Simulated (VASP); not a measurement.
A run of VASP 6.6.1:

File INCAR:

```
SYSTEM = Mo2SeS3
PREC     = Accurate       ! precision mode
ENCUT    = 520            ! plane-wave cutoff, eV
EDIFF    = 1E-6           ! SCF threshold, eV
ISMEAR   = 0              ! smearing method
SIGMA    = 0.04           ! smearing width, eV
LREAL    = .False.        ! projectors in reciprocal space
LASPH    = .True.         ! aspherical terms in the spheres
NELM     = 100            ! most SCF steps
ALGO     = Fast           ! electronic algorithm
ISIF     = 2              ! what is computed and relaxed
LWAVE    = .False.        ! write WAVECAR
LCHARG   = .False.        ! write CHGCAR
LDIPOL   = .True.       
IDIPOL   = 3            
DIPOL    = 0.5 0.5 0.499
GGA      = PS             ! functional
IVDW     = 12             ! dispersion correction
NBANDS   = 35             ! bands
```

KPOINTS

```
Automatic mesh
0
Gamma
  12 12 1
  0 0 0
```

Contents of POSCAR:

```
Mo2SeS3
1.0
    3.1756097327      0.0000000000      0.0000000000
   -1.5878048663      2.7501587011      0.0000000000
    0.0000000000      0.0000000000     24.5200000000
S Mo Se
3 2 1
Direct
    0.6666666667      0.3333333333      0.3179512818
    0.6666666667      0.3333333333      0.4436300643
    0.0000000000      0.0000000000      0.5519639591
    0.3333333333      0.6666666667      0.3809287175
    0.3333333333      0.6666666667      0.6141282534
    0.0000000000      0.0000000000      0.6836489474
```

Potentials or basis: VASP PAW PBE potentials, release 64 (S, Mo_sv, Se).

Launch:

```sh
$ cat potpaw_PBE.64/S/POTCAR potpaw_PBE.64/Mo_sv/POTCAR potpaw_PBE.64/Se/POTCAR > POTCAR
$ mpirun -np 1 vasp_std > vasp.out
```

Hardware: 1 thread of Intel(R) Xeon(R) 6975P-C (Granite Rapids) (shared host).

How long does it take, and how much memory?

Wall time 100 s on 1 thread of Intel(R) Xeon(R) 6975P-C (Granite Rapids), on a shared host, peak memory 0.41 GiB. Counts: scf iterations 25, k points 19.
